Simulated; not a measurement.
KNaF₂, ordered on the rocksalt lattice (R-3m) with 4 atoms a cell, relaxed with r2SCAN in a PAW code. Space group R-3m (No. 166), trigonal; a = 3.478 Å, c = 17.447 Å in the conventional setting, 15.23 Å³ an atom. Around Na lie 6 F at 2.37 Å; around K lie 6 F at 2.60 Å; around F lie 3 Na at 2.37 Å and 3 K at 2.60 Å.

The axes x, y and z are those of this cell:
```
CELL_PARAMETERS angstrom
1.73914 1.00409 5.81551
-1.73914 1.00409 5.81551
0.00000 -2.00819 5.81551
ATOMIC_POSITIONS crystal
Na 0.00000 0.00000 0.00000
K 0.50000 0.50000 0.50000
F 0.26110 0.26110 0.26110
F 0.73890 0.73890 0.73890
```

Unstrained: With PBE the gap is 6.252 eV and direct, at Γ. The r2SCAN gap is direct at Γ: 6.980 eV. With HSE06 the gap is 8.324 eV and direct, at Γ. Meshes: PBE 8×8×8, r2SCAN 8×8×8, HSE06 6×6×6. Strains are changes of length per length, and xy shears are angles. After each strain the atoms were relaxed again with r2SCAN within the symmetry that the strain leaves, so tilts or polar shifts that break it weren't tested; points keep the names that they have in the unstrained zone. Simulation only: spin-unpolarised, and no claim that this is the phase found in nature.

(1) Apply xy shear, engineering strain (angle) -4.59 %. How far does the gap move, against the unstrained cell?

Answers

(1) PBE: the gap goes from 6.252 to 6.251 eV (-0.001 eV). r2SCAN: the gap goes from 6.980 to 6.981 eV (+0.001 eV). The r2SCAN energy rises by 2.1 meV an atom.

Wall times with 4 atoms in the input: PBE band structure, 3.1 s on 2 threads; PBE single point, 10 s on 4 threads; r2SCAN single point (2 runs), 7 to 23 s each on 2 to 4 threads; PBE relaxation, 20 s on 2 threads; r2SCAN relaxation, 29 s on 2 threads; HSE06 single point, 1.9 min on 2 threads. The processor wasn't recorded. This isn't a like-for-like benchmark. The program was a development build.
